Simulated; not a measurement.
An input:

```yaml
crystal:
  lattice:
    - [14.0, 0.0, 0.0]
    - [0.0, 14.4, 0.0]
    - [0.0, 0.0, 14.8]
  atoms:
    - { symbol: Fe, position: [0.5, 0.5, 0.5], spin: 6.0 }
  symmetry: { detect: false, time_reversal: true }
hamiltonian:
  xc: blyp
  pseudopotentials:
    kind: paw
    paw:
      Fe: "pseudopotentials/Fe.paw"
basis:
  ecutwfc: 420
  fft_grid_basis: typed
kpoints:
  mp_grid: { grid: [1, 1, 1], shift: [0, 0, 0] }
magnetization:
  spin_polarized: true
scf:
  occupations: { method: fermi_dirac, width: 0.01 }
```

Terminal output

```
Warning: where an SCF of this run starts from atoms to list the orders of its open shells, Fe (site 0, from 0) starts with 4.00 μB on its 3d shell, in the place of the 6.00 μB that the deck gives it: its open shells can hold no more by Hund's first rule. To start from spheres of the given moment, type scf.initial_density.shell_occupations: []
Engine: dft, aarch64-unknown-linux-gnu
Pseudopotentials: kind: paw
Pseudopotential: Fe, paw, valence charge 16, recommended cutoff 420 eV (normal) 
Functional definition: BLYP
  parameter beta = 0.0042
  parameter a = 0.04918
  parameter b = 0.132
  parameter c = 0.2533
  parameter d = 0.349
  exchange = b88_x(beta = beta)
  correlation = lyp_c(a = a, b = b, c = c, d = d)
Crystal: 1 atoms, lattice volume = 2983.680 Å³
Basis set: ecut = 420 eV, 58327 PW (Γ), exchange–correlation on 192×200×200 points (8 copies of the dense FFT grid, shifted against one another)
Bands: 15, of which v1, the nominal top of the filled ones, is band 8 counted from 1 (7 counted from 0)
Symmetry: 1 space group operations
k-points: 1
Non-local potential: Fe, projectors of the file, l = 0: 3, l = 1: 2, l = 2: 3, l = 3: 1
PAW form: soft (Blöchl's): semilocal exchange-correlation on the pseudo side does not see the compensation charge
PAW frozen core: Fe, regenerated for the run's functional, and the local potential with it (the file was generated under x = pbe(κ = 0.804, μ = 0.2195149727645171), c = pbe(β = 0.06672455060314922))
PAW one-centre angular grid: Fe, 590 points (default); XC on 64 Gauss nodes
Initial density: superposition of atomic densities (neutral atoms: chi_scale 0, normalization atom)
Starting moments: Σ|m| = 6 μB on 1 of 1 site
Initial wavefunctions: pseudopotential atomic-orbital guess
Functional: x = b88, c = lyp
SCF iter   1: F=—  HF=-4483.759758 eV  |F-HF|=—  |Δ(HF+E_count)|=         —  Δρ=2.39e-3 (↑2.11e-3 ↓2.39e-3)  dr2=5.32e-1  dr2_m=4.52e-3  M=4.000 μB ∫|m|=4.043 μB  β_m=0.30  ethr=3.10e-3  ⟨swp⟩=11.5  Hψ=256  notcnv=0
Mixer restart at iter 1: flushing history
SCF iter   2: F=—  HF=-4483.812076 eV  |F-HF|=—  |Δ(HF+E_count)|=   5.23e-2  Δρ=1.21e-3 (↑2.69e-4 ↓1.21e-3)  dr2=2.72e-2  dr2_m=7.32e-3  M=4.000 μB ∫|m|=4.067 μB  β_m=0.27  ethr=3.10e-3  ⟨swp⟩=3.0  Hψ=75  notcnv=0  defer=2
spin=Collinear: Resta preconditioning applied to the charge; magnetization (m = ρ↑ − ρ↓) channel mixes plain (no charge-response kernel on spin).
...
SCF iter  32: F=-4484.172244 eV  HF=-4484.172240 eV  |F-HF|=4.13e-6  |Δ(HF+E_count)|=   1.06e-5  Δρ=2.34e-5 (↑7.11e-7 ↓2.34e-5)  dr2=5.33e-6  dr2_m=3.76e-6  M=4.000 μB ∫|m|=4.076 μB  β_m=0.65  ethr=8.78e-8  ⟨swp⟩=2.5  Hψ=49  notcnv=0  defer=2
SCF iter  33: F=-4484.172247 eV  HF=-4484.172246 eV  |F-HF|=2.03e-7  |Δ(HF+E_count)|=   6.16e-6  Δρ=4.59e-6 (↑8.57e-7 ↓4.59e-6)  dr2=1.86e-7  dr2_m=1.59e-7  M=4.000 μB ∫|m|=4.076 μB  β_m=0.83  ethr=3.33e-8  ⟨swp⟩=2.0  Hψ=47  notcnv=0  defer=2
SCF iter  34: F=-4484.172247 eV  HF=-4484.172247 eV  |F-HF|=3.19e-8  |Δ(HF+E_count)|=   5.40e-7  Δρ=2.91e-6 (↑6.91e-7 ↓2.91e-6)  dr2=1.32e-7  dr2_m=6.51e-8  M=4.000 μB ∫|m|=4.076 μB  β_m=0.83  ethr=1.16e-9  ⟨swp⟩=2.5  Hψ=49  notcnv=0  defer=2
SCF iter  35: F=-4484.172247 eV  HF=-4484.172247 eV  |F-HF|=1.31e-8  |Δ(HF+E_count)|=   1.15e-7  Δρ=1.18e-6 (↑1.54e-7 ↓1.18e-6)  dr2=1.49e-8  dr2_m=1.03e-8  M=4.000 μB ∫|m|=4.076 μB  β_m=0.85  ethr=8.26e-10  ⟨swp⟩=2.5  Hψ=49  notcnv=0  defer=2
iter 36 did not close the SCF: its close was put off for the exchange–correlation potential of the local minority spin (scf_convergence_deferred on its scf_iter line)
SCF iter  36: F=-4484.172247 eV  HF=-4484.172247 eV  |F-HF|=8.24e-9  |Δ(HF+E_count)|=   5.07e-8  Δρ=6.91e-7 (↑6.81e-8 ↓6.91e-7)  dr2=1.14e-8  dr2_m=2.90e-9  M=4.000 μB ∫|m|=4.076 μB  β_m=0.81  ethr=9.30e-11  ⟨swp⟩=1.0  Hψ=87  notcnv=0
iter 37 met the thresholds in force, and the SCF goes on: an eigenvalue changes by 3.87 meV, over its tolerance of 1.00 meV (output.eigenvalues, Limitations)
SCF iter  37: F=-4484.172247 eV  HF=-4484.172247 eV  |F-HF|=1.03e-9  |Δ(HF+E_count)|=  2.41e-10  Δρ=3.09e-7 (↑2.12e-8 ↓3.09e-7)  dr2=1.79e-9  dr2_m=6.16e-10  M=4.000 μB ∫|m|=4.076 μB  β_m=0.91  ethr=7.13e-11  ⟨swp⟩=1.0  Hψ=80  notcnv=0
SCF iter  38: F=-4484.172247 eV  HF=-4484.172247 eV  |F-HF|=2.00e-11  |Δ(HF+E_count)|=  1.91e-11  Δρ=8.94e-8 (↑3.94e-9 ↓8.94e-8)  dr2=1.00e-10  dr2_m=5.61e-11  M=4.000 μB ∫|m|=4.076 μB  ethr=1.12e-11  ⟨swp⟩=1.0  Hψ=70  notcnv=0
SCF 1 converged in 38 iterations: F = -4484.172247 eV  dr2 = 1.00e-10
iteration 38: the least curvature of the free energy that was read at this close is 0.001 (0.037 in the run's own bands): near zero (its residual is 0.004), and the free energy falls along no way that was tried (none was if the reading's last walks met no value under 0.05)
at 5 of the mixer's solves, the last at iteration 23, it left a direction of its history that read negative out of its fit and stepped the other way along it
SCF converged after 38 iterations
an eigenvalue changed by more than its tolerance at an iteration that met the thresholds in force, so the SCF went on 1 time: the last check found none over its tolerance
Magnetization: 4.0000 μB (10.0000 up, 6.0000 down)
Absolute magnetization: 4.0761 μB (∫|ρ↑−ρ↓|, with the PAW one-centre terms)
Spin contamination: 0.0089 ħ² per cell (⟨S²⟩ above its minimum at these occupations)
Per-site moments (μB) at R_I (Å): [(4.0000313497167275, 5.775)]
Free energy (F): -4484.172247 eV
Harris-Foulkes:  -4484.172247 eV  (|F-HF|=2.00e-11)
Internal energy: -4484.172129 eV  (E = F + TS)
E sigma→0 (E₀):  -4484.172188 eV
Entropy (-TS):   -0.000118 eV (-0.118 meV/atom)
Fermi energy:    -4.090751 eV
--- Per-component energies (eV) ---
  E_band       = -572.457767
  E_kinetic    = 340.211857
  E_local      = -5704.171419  (includes V_loc(G=0)·N_el)
  E_nonlocal   = 230.533057
  E_hartree    = 2506.555619
  E_xc         = -109.585613
  E_vxc        = -139.882681  (∫ρ·V_xc dr)
  E_paw        = -1384.752791  (= ΣΔE_a)
  E_vpaw       = -312.261343  (= ΣTr[D̂ρ^β])
  E_aug_tail   = 0.000857  (compensation charges beyond the density's cutoff)
  E_ewald      = -362.973644
  E_core_change = 0.009949  (= ΣΔE_core)
  E_smearing   = -0.000118  (= −TS)
  E_closure    = -0.000000  (closes the sum)
  Σ components = -4484.172247   (vs F -4484.172247, Δ=0.00e0)
--- Band table (eV) ---
  k-point 0 ↑: bands = ["-92.9124", "-59.7554", "-58.6963", "-58.6953", "-7.1181", "-7.1177", "-6.8851", "-6.8133", "-5.9359", "-4.9732", "-1.1306", "-1.1290", "-0.9947", "-0.0711", "0.6178"]
  k-point 0 ↓: bands = ["-89.1048", "-55.5220", "-55.2599", "-55.2594", "-4.2458", "-4.1631", "-4.0184", "-3.4404", "-3.4398", "-2.8885", "-0.8553", "-0.6972", "-0.6931", "-0.0380", "0.6222"]
```

Command:

```sh
dft run input.yaml --threads 4 --pin off --max-ram 8192MiB --backend cpu --events-out ev --progress --plain --runs-dir out
```

On 4 threads of Arm Neoverse V1 (shared host) this took about 71 s of wall time and 280 s of CPU time, with 1.8 GiB at the peak.
